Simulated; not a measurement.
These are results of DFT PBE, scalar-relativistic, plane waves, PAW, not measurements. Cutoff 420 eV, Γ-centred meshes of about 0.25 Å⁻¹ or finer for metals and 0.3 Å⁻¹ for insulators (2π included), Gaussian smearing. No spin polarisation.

Relaxed structures of Sc2GaBiO2, with energies over the first row. Coordination counts O atoms around Bi, Ga and Sc (those within 1.25 times the shortest such distance or 1.15 times the sum of covalent radii; the shortest distance is added where it is long for a bond; a slash parts the counts of unlike sites).

```csv
#,form,sites,V (Å³/atom),coordination,ΔE (meV/atom)
1,P4mm,"Sc 1a, 1b; Ga 1b; Bi 1a; O 2c",17.4,"Sc 4, Ga 4 from 3.5 Å, Bi 4 from 3.6 Å",0
2,P3m1,"Sc 1a, 1c; Ga 1b; Bi 1c; O 1b, 1c",18.7,"Sc 3/4, Ga 3 from 3.6 Å, Bi 3 from 3.8 Å",146
3,P-3m1,Sc 2d; Ga 1b; Bi 1a; O 2d,19.9,"Sc 3, Ga 6 from 3.5 Å, Bi 6 from 3.6 Å",227
```

A further structure, relaxed alike:

```xyz
6
Lattice="4.2360 0.0000 0.0000 0.0000 4.2360 0.0000 0.0000 0.0000 6.2480" Properties=species:S:1:pos:R:3 pbc="T T T"
Sc    0.0000    0.0000    0.0000
Sc    2.1180    2.1180    0.0000
Ga    0.0000    0.0000    3.1240
Bi    2.1180    2.1180    3.1240
O     0.0000    2.1180    0.0000
O     2.1180    0.0000    0.0000
```

Task: Place it among the others.

Result: It falls between rows 2 and 3, 158 meV/atom above row 1, with space group P4/mmm (No. 123) and 18.7 Å³/atom. Counting O atoms around Bi, Ga and Sc, this cell has Sc 4, Ga 8 from 3.8 Å, Bi 8 from 3.8 Å and row 1 has Sc 4, Ga 4 from 3.5 Å, Bi 4 from 3.6 Å. Sc on its first site is surrounded by 4 O at 2.12 Å, 4 Sc at 3.00 Å and 2 Ga at 3.12 Å; Ga has 4 Bi at 3.00 Å and 2 Sc at 3.12 Å; around Bi lie 4 Ga at 3.00 Å and 2 Sc at 3.12 Å; O is surrounded by 4 Sc at 2.12 Å; 1 more site not described.

For metals, differences of a few meV/atom aren't resolved. Weakly bound directions are ill-defined at this level, which has no dispersion term (P-3m1), and this can change margins and order among such cells. These runs have no spin–orbit coupling, which can matter for Bi. Trial moments fell under 0.15 μB along the way in P4mm, P3m1, P4/mmm and P-3m1; another start might hold them. With atoms moved at random, row 1 came back, yet its phonons dip to 13i cm⁻¹, so its stability is open. Other cells relaxed within their symmetry can be saddle points.

Wall-clock times, where recorded: PBE single point (4 runs, 6 atoms), 34 to 56 s each on one thread; PBE cell relaxation (4 runs, 6 atoms), 2.6 to 7.8 min each on one thread; PBE phonon run, 15 min on 3 threads. They ran on Intel Xeon at 2.5 GHz (Skylake/Cascade Lake). Launch command of the longest: `dft run input.yaml --threads 3 --pin off --max-ram 7680MiB --backend cpu --events-out ev --progress --plain --runs-dir out`. Each time covers all that its run computed. The hosts were shared with other jobs. The program was a development build.
